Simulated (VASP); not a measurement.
# Ba₁₂H: harmonic vibrations of an adsorbate, by atoms left free

Ba₁₂H, slab, 13 atoms in the cell. LDA, harmonic vibrations; PAW potentials Ba_sv, H (LDA set).

| Atoms left free | Zero-point energy (eV) | Vibrational entropy at 298 K (meV/K) | Displaced cells | Ionic steps, all stages | Electronic steps, all stages |
|---|---|---|---|---|---|
| the adsorbate | 0.125 | 0.054 | 6 | 32 | 459 |
| the adsorbate and the three nearest surface atoms | 0.152 | 2.031 | 24 | 50 | 659 |
| the adsorbate and four metal atoms around it | 0.162 | 2.661 | 30 | 56 | 716 |

Limits: the slab is thin and the surface cell small, so the value carries both errors; the zero-point energy and the entropy count all atoms left free, so they grow with their number.

## Input of the first row

INCAR.step1:
```
ALGO = Normal
EDIFF = 1E-7
EDIFFG = -0.01
ENCUT = 250
GGA = CA
IBRION = 2
ISIF = 2
ISMEAR = 1
KPAR = 2
LASPH = T
LCHARG = F
LREAL = F
LWAVE = F
NELM = 100
NSW = 100
POTIM = 0.5
PREC = Accurate
SIGMA = 0.1
```

INCAR.step2:
```
ALGO = Normal
EDIFF = 1E-7
ENCUT = 250
GGA = CA
IBRION = 5
ISMEAR = 1
KPAR = 2
LASPH = T
LCHARG = F
LREAL = F
LWAVE = F
NELM = 100
NFREE = 2
NSW = 1
POTIM = 0.015
PREC = Accurate
SIGMA = 0.1
```

KPOINTS:
```
k-points
0
Gamma
  3 3 1
```

POSCAR.step1:
```
Ba12H
1.0
   10.0260000000      0.0000000000      0.0000000000
    5.0130000000      7.0894525882      0.0000000000
    0.0000000000      0.0000000000     22.2594525882
Ba H
12 1
Selective dynamics
Direct
    0.0000000000      0.0000000000      0.2695484076  F F F
    0.5000000000      0.0000000000      0.2695484076  F F F
    0.0000000000      0.5000000000      0.2695484076  F F F
    0.5000000000      0.5000000000      0.2695484076  F F F
   -0.2500000000      0.5000000000      0.4287942956  T T T
    0.2500000000      0.5000000000      0.4287942956  T T T
   -0.2500000000      1.0000000000      0.4287942956  T T T
    0.2500000000      1.0000000000      0.4287942956  T T T
    0.0000000000      0.0000000000      0.5880401837  T T T
    0.5000000000      0.0000000000      0.5880401837  T T T
    0.0000000000      0.5000000000      0.5880401837  T T T
    0.5000000000      0.5000000000      0.5880401837  T T T
    0.1875000000      0.1250000000      0.6105025510  T T T
```

POSCAR.step2:
```
Ba12H
1.0
   10.0260000000      0.0000000000      0.0000000000
    5.0130000000      7.0894525882      0.0000000000
    0.0000000000      0.0000000000     22.2594525882
Ba H
12 1
Selective dynamics
Direct
    0.0000000000      0.0000000000      0.2695484076  F F F
    0.5000000000      0.0000000000      0.2695484076  F F F
    0.0000000000      0.5000000000      0.2695484076  F F F
    0.5000000000      0.5000000000      0.2695484076  F F F
    0.7565045244      0.4910476366      0.4176459392  F F F
    0.2524478390      0.4910476366      0.4176459392  F F F
    0.7526882571      0.9946234858      0.4191859174  F F F
    0.2566328197      0.9867343606      0.4096570826  F F F
    0.0308910044      0.0109421727      0.5647840047  F F F
    0.4581668229      0.0109421727      0.5647840047  F F F
    0.9985628046      0.5028743908      0.5694498027  F F F
    0.5109481638      0.4781036724      0.5629477751  F F F
    0.1696489701      0.1607020597      0.6063452109  T T T
```

Commands (each step's output is kept before the next begins):
```
cat potpaw_LDA.64/Ba_sv/POTCAR potpaw_LDA.64/H/POTCAR > POTCAR
cp INCAR.step1 INCAR
cp POSCAR.step1 POSCAR
mpirun -np 8 vasp_std > vasp.out
# POSCAR: the relaxed cell, only the named atoms free
cp INCAR.step2 INCAR
cp POSCAR.step2 POSCAR
mpirun -np 8 vasp_std > vasp.out
```

VASP 6.6.1 took 793 s on 8 cores (Intel Xeon Platinum 8488C (Sapphire Rapids)), a shared host.
